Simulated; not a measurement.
# InP: a single-point run

The task is a single-point run on InP. The structure is shown as the input types it. The cell is built on a prototype (CsCl type) and needn't be the phase found in nature.

Computed with an electronic-structure code (density functional or hybrid calculation with the settings of its input, plane waves (as first typed), unless a step's input says otherwise).

12 further runs of the same task are left out: 5 for a known fault of the program, 7 that didn't finish.

### Step 1. The structure to begin with

Symmetry: Pm-3m, No. 221, cubic system. Conventional cell: a = 3.413 Å, b = 3.413 Å, c = 3.413 Å, α = 90.00°, β = 90.00°, γ = 90.00°. Around In (site symmetry m-3m) lie 8 P at 2.96 Å. P (site symmetry m-3m) is surrounded by 8 In at 2.96 Å.

Coordinates:

```
In P
1.0
     3.41342    0.00000    0.00000
     0.00000    3.41342    0.00000
     0.00000    0.00000    3.41342
In P
1 1
Direct
  0.00000 0.00000 0.00000
  0.50000 0.50000 0.50000
```

### Step 2. Running it

input.yaml reads:

```yaml
crystal:
  lattice:
    - [3.4134150559, 0.0, 0.0]
    - [0.0, 3.4134150559, 0.0]
    - [0.0, 0.0, 3.4134150559]
  atoms:
    - { symbol: In, position: [0.0, 0.0, 0.0] }
    - { symbol: P, position: [0.5, 0.5, 0.5] }
kpoints:
  mp_grid: { grid: [6, 6, 6] }
hamiltonian:
  xc: pbesol
scf:
  occupations: { method: fermi_dirac, width: 0.02 }
  n_extra_bands: 4
  max_iter: 57
output:
  forces: true
  stress: true
  eigenvalues: true
basis:
  ecutwfc: 40
```

Command:

```sh
$ dft run input.yaml --threads 4 --pin off --max-ram 3686MiB --backend cpu --events-out ev --progress --plain --runs-dir out
```

Output, cut to the lines that bear on the results:

```text
Warning: basis.ecutwfc = 40 eV is below the records' recommended 420 eV, and the density's cutoff is lower with it unless basis.ecutrho_ratio is high enough to keep the records' density cutoff: compare with a run at a higher cutoff
Warning: RAYON_NUM_THREADS=4 ignored (pool sized by the plan → 4); use --threads N
scf.n_extra_bands = 4 over 9 filled bands (N_el = 18.0): the run solves 13 bands
[...]
Pseudopotentials: kind: paw
Pseudopotential: In, paw, valence charge 13, recommended cutoff 420 eV (normal), In.paw
Pseudopotential: P, paw, valence charge 5, recommended cutoff 420 eV (normal), P.paw
Functional definition: PBEsol
[...]
Crystal: 2 atoms, lattice volume = 39.771 Å³
Basis set: ecut = 40 eV, 27 PW (Γ), exchange–correlation on 16×16×16 points (8 copies of the dense FFT grid, shifted against one another)
Bands: 13, of which v1, the nominal top of the filled ones, is band 9 counted from 1 (8 counted from 0)
Symmetry: 48 space group operations
Space group: Pm-3m (ITA 221), of the structure as read, at distance tolerance 3.4e-5 Å
k-points: 20 of 216
[...]
SCF iter   1: F=—  HF=-6036.923397 eV  |F-HF|=—  |Δ(HF+E_count)|=         —  Δρ=1.03e0  dr2=5.41e2  ethr=1.77e-3  ⟨swp⟩=1.0  Hψ=469  notcnv=0
[...]
SCF iter   9: F=-5751.878001 eV  HF=-5751.878001 eV  |F-HF|=8.18e-9  |Δ(HF+E_count)|=   5.63e-7  Δρ=4.13e-6  dr2=9.83e-9  ethr=5.56e-10  ⟨swp⟩=3.7  Hψ=1117  notcnv=0
[...]
SCF converged after 9 iterations
Free energy (F): -5751.878001 eV
[...]
E sigma→0 (E₀):  -5751.875872 eV
Entropy (-TS):   -0.004260 eV (-2.130 meV/atom)
Fermi energy:    18.386806 eV
[...]
--- Forces (eV/Å), atoms counted from 1 ---
  atom   1  In    -0.00000000    -0.00000000    -0.00000000
  atom   2  P      0.00000000     0.00000000    -0.00000000
[...]
--- Stress (GPa, compression-positive) ---
     -370.050690       0.000000       0.000000
        0.000000    -370.050690       0.000000
        0.000000       0.000000    -370.050690
  P = ⅓ Tr σ = -370.0507 GPa (-3700.507 kbar)
--- Band table (eV; the first three rows and the last of 20) ---
  k-point 0: bands = ["-20.4125", "2.9270", "2.9270", "2.9270", "8.4855", "15.4439", "15.4439", "16.8861", "16.8861", "16.8861", "19.4081", "19.4081", "19.4081"]
[...]
```

Wall time 0.52 s (4 threads of Arm Neoverse N1, shared host); peak memory 0.28 GiB.

### Step 3. Checking the result

The program finished normally, with warnings (cutoff below recommended). It gives a pressure of -370 GPa, which is large.

The suspect setting: basis.ecutwfc is 40. The cutoff lies far under what these potentials need. The potentials' recommended cutoff is 420 eV.

To check: delete basis.ecutwfc (the default then holds).

### Step 4. A check with that setting changed

Other changes include scf.max_iter.

input.yaml: that of step 2 with these lines changed.

```diff
@@ -15,3 +15,2 @@
   n_extra_bands: 4
-  max_iter: 57
 output:
@@ -20,3 +19 @@
   eigenvalues: true
-basis:
-  ecutwfc: 40
```

Command:

```sh
$ dft run input.yaml --threads 4 --pin off --max-ram 3686MiB --backend cpu --events-out ev --progress --plain --runs-dir out
```

From the output:

```text
[...]
Basis set: ecut = 420 eV, 751 PW (Γ), exchange–correlation on 48×48×48 points (8 copies of the dense FFT grid, shifted against one another)
[...]
k-points: 20 of 216
[...]
SCF iter   1: F=—  HF=-6264.838028 eV  |F-HF|=—  |Δ(HF+E_count)|=         —  Δρ=4.44e-3  dr2=1.21e-2  ethr=1.77e-3  ⟨swp⟩=6.5  Hψ=1683  notcnv=0
preconditioner: auto → none  [insulator: Δε(μ)=0.246 eV  Ē_g=14.409 eV  σ=0.020 eV  W_gap=0.79  n_scr=6 (ndim 8)  ℏωp=25.0 eV  f_vac=0.000  D(μ)=2.57/eV (n_scr^D=26)  ε∞_Penn≈4.0]
SCF iter   2: F=—  HF=-6264.833339 eV  |F-HF|=—  |Δ(HF+E_count)|=   4.69e-3  Δρ=1.65e-3  dr2=1.16e-3  ethr=6.72e-5  ⟨swp⟩=2.8  Hψ=574  notcnv=0  defer=3
[...]
SCF iter   5: F=—  HF=-6264.832982 eV  |F-HF|=—  |Δ(HF+E_count)|=   3.11e-6  Δρ=3.26e-5  dr2=3.85e-7  ethr=2.43e-8  ⟨swp⟩=2.0  Hψ=322  notcnv=0  defer=3
SCF iter   6: F=-6264.832982 eV  HF=-6264.832982 eV  |F-HF|=1.51e-10  |Δ(HF+E_count)|=   8.84e-8  Δρ=1.11e-6  dr2=2.03e-10  ethr=5.56e-10  ⟨swp⟩=6.2  Hψ=1244  notcnv=0
[...]
SCF converged after 6 iterations
Free energy (F): -6264.832982 eV
[...]
E sigma→0 (E₀):  -6264.831320 eV
[...]
Fermi energy:    10.432682 eV
[...]
  P = ⅓ Tr σ = -2.1845 GPa (-21.845 kbar)
[...]
```

It took 0.83 s on 4 threads of Arm Neoverse N1, shared host; peak memory 0.32 GiB.

```csv
run,ending,energy change,pressure (GPa),gap (eV),force (eV/Å),cycles,time
first try,converged,+256.48 eV/atom,-370.1,0.00,0.00,9,0.52 s
second try,converged,0,-2.2,0.00,0.00,6,0.83 s
```

### Step 5. Summary of results

```
                           quantity                      value
                          first try    converged, 9 SCF cycles
                 fault in the input         cutoff far too low
                         second try    converged, 6 SCF cycles
energy (zero set by the potentials)              -6264.8330 eV
                           pressure                  -2.18 GPa
                    gap on the mesh  none (metal on this mesh)
                      largest force                 0.000 eV/Å
```

Both runs converge, but the first lies +256.48 eV/atom from the second; on mending, the pressure goes from -370.1 to -2.2 GPa. The second, on usual settings, is the one to trust of the two, though its own convergence isn't tested here.
